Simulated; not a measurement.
Level of theory: DFT PBE, scalar-relativistic, plane waves, PAW. All cells share a 420 eV cutoff and Γ-centred k meshes spaced about 0.3 Å⁻¹ or finer (0.25 for metals, 2π included). No spin polarisation.

Temperature and zero-point effects are left out.

Compare these two cells of Y₃ScRu₄, each relaxed at this level.

A.

```
CELL_PARAMETERS angstrom
3.31576 1.91436 4.13168
-3.31576 1.91436 4.13168
0.00000 -3.82871 4.13168
ATOMIC_POSITIONS crystal
Y 0.00000 0.00000 0.50000
Y 0.50000 0.00000 0.00000
Y 0.00000 0.50000 0.00000
Sc 0.50000 0.50000 0.50000
Ru 0.50000 0.50000 0.00000
Ru 0.00000 0.50000 0.50000
Ru 0.50000 0.00000 0.50000
Ru 0.00000 0.00000 0.00000
```

B.

```
CELL_PARAMETERS angstrom
-3.35928 3.35928 3.35928
3.35928 -3.35928 3.35928
3.35928 3.35928 -3.35928
ATOMIC_POSITIONS crystal
Y 0.00000 0.50000 0.50000
Y 0.50000 0.00000 0.50000
Y 0.50000 0.50000 0.00000
Sc 0.00000 0.00000 0.00000
Ru 0.50000 0.50000 0.50000
Ru 0.00000 0.00000 0.50000
Ru 0.00000 0.50000 0.00000
Ru 0.50000 0.00000 0.00000
```

Task: Which form is favoured at zero pressure, and by what margin per atom?

Result: B is lower, by 0.33 eV/atom. A has space group R-3m (No. 166), 19.7 Å³/atom and no gap on its mesh; B has space group Im-3m (No. 229), 19.0 Å³/atom and no gap. Counting all near atoms (those within 1.25 times the shortest distance at each site; a plus sign parts nearer from farther groups), A has Y 6+6, Sc 6+6, Ru 6+6 and B has Y 8+6, Sc 8+6, Ru 8+6. The denser one is the lower, and pressure would at first widen the difference. Both come from trial cells of a structure search.

A magnetic state wasn't ruled out in cells without spin, among them R-3m. Trial moments fell under 0.15 μB along the way in R-3m and Im-3m; another start might hold them. With atoms moved at random, B came back. A had no clear such test and can be a saddle point.

Wall times, where recorded: PBE single point (2 runs, 8 atoms), 19 to 20 s each on one thread; PBE cell relaxation (2 runs, 8 atoms), 70 s to 2.1 min each on one thread; PBE phonon run, 24 min on 3 threads. They ran on Arm Neoverse V1. Launch command of the longest: `dft run input.yaml --threads 3 --pin off --max-ram 7680MiB --backend cpu --events-out ev --progress --plain --runs-dir out`. Each time covers all that its run computed. The hosts were shared with other jobs. The program was a development build.
